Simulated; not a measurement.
An input and the part of its output that reports the observables at the nuclei.

The cell is a structure deposited in the COD, relaxed with PBE at fixed cell and then changed (volume scaled by 1.06, ions relaxed).

```yaml
crystal:
  lattice:
    - [-1.9877351973, 1.9877351973, 10.4000507887]
    - [1.9877351973, -1.9877351973, 10.4000507887]
    - [1.9877351973, 1.9877351973, -10.4000507887]
  atoms:
    - { symbol: Sr, position: [0.5, 0.5, 0.0] }
    - { symbol: Sr, position: [0.3152995656, 0.3152995656, 0.0] }
    - { symbol: Sr, position: [0.6847004344, 0.6847004344, 0.0] }
    - { symbol: Ti, position: [0.0978498676, 0.0978498676, 0.0] }
    - { symbol: Ti, position: [0.9021501324, 0.9021501324, 0.0] }
    - { symbol: O, position: [0.0, 0.0, 0.0] }
    - { symbol: O, position: [0.1941797894, 0.1941797894, 0.0] }
    - { symbol: O, position: [0.8058202106, 0.8058202106, 0.0] }
    - { symbol: O, position: [0.5963331386, 0.0963331386, 0.5] }
    - { symbol: O, position: [0.0963331386, 0.5963331386, 0.5] }
    - { symbol: O, position: [0.4036668614, 0.9036668614, 0.5] }
    - { symbol: O, position: [0.9036668614, 0.4036668614, 0.5] }
kpoints:
  mp_grid: { grid: [11, 11, 11] }
scf:
  occupations: { method: fermi_dirac, width: 0.02 }
hamiltonian:
  xc: pbe
  pseudopotentials: { kind: paw }
output:
  forces: true
  stress: true
  populations: true
  efg:
    quadrupole_moments_barn: { Sr: 0.305, Ti: 0.247, O: -0.02558 }
    contact_densities: true
relax:
  f_tol: 0.02
  max_steps: 60
```

```sh
dft run input.yaml --threads 4 --pin off --max-ram 8192MiB --backend cpu --events-out ev --progress --plain --runs-dir out
```

The run relaxes the ions first, and the block belongs to the relaxed positions.

Of the output, the block on the nuclei alone is shown; the set-up, the SCF iterations, energies, forces and stress are cut. One atom of each set with nearly equal values is shown.

```
--- PAW observables at the nuclei: V_zz in 10²¹ V/m², potentials from the cell's mean, atoms counted from 1 ---
  atom   1  Sr V_zz =    +1.319145   η = 0.0000   by run symmetry: allowed   C_q = +9.7285 MHz
            electrostatic potential = -5510.992498 V   contact ρ = 401061.644009 e/Å³
  atom   2  Sr V_zz =    -3.100205   η = 0.0000   by run symmetry: allowed   C_q = -22.8636 MHz
            electrostatic potential = -5511.009011 V   contact ρ = 401063.114022 e/Å³
  atom   4  Ti V_zz =    -0.922883   η = 0.0000   by run symmetry: allowed   C_q = -5.5119 MHz
            electrostatic potential = -2527.623075 V   contact ρ = 56791.581702 e/Å³
  atom   6  O  V_zz =    +1.724117   η = 0.0000   by run symmetry: allowed   C_q = -1.0664 MHz
            electrostatic potential = -625.629200 V   contact ρ = 2157.343220 e/Å³
  atom   7  O  V_zz =    -0.178792   η = 0.0000   by run symmetry: allowed   C_q = +0.1106 MHz
            electrostatic potential = -625.571993 V   contact ρ = 2157.635303 e/Å³
  atom   9  O  V_zz =    +1.775441   η = 0.5725   by run symmetry: allowed   C_q = -1.0981 MHz
            electrostatic potential = -625.305061 V   contact ρ = 2157.131768 e/Å³
```

The relaxation (5 steps) took 99 s of wall time (6.4 min of CPU time) and 1.3 GiB at its peak, on 4 threads of Arm Neoverse V1 (aarch64; 8 cores open to the job, memory cap 8.0 GiB, no GPU), a shared host with a load of 0.9 a core.

Without spin–orbit coupling (the program notes it for Sr) the gradients can shift by some per cent, and by up to a factor of two, as the program warns.
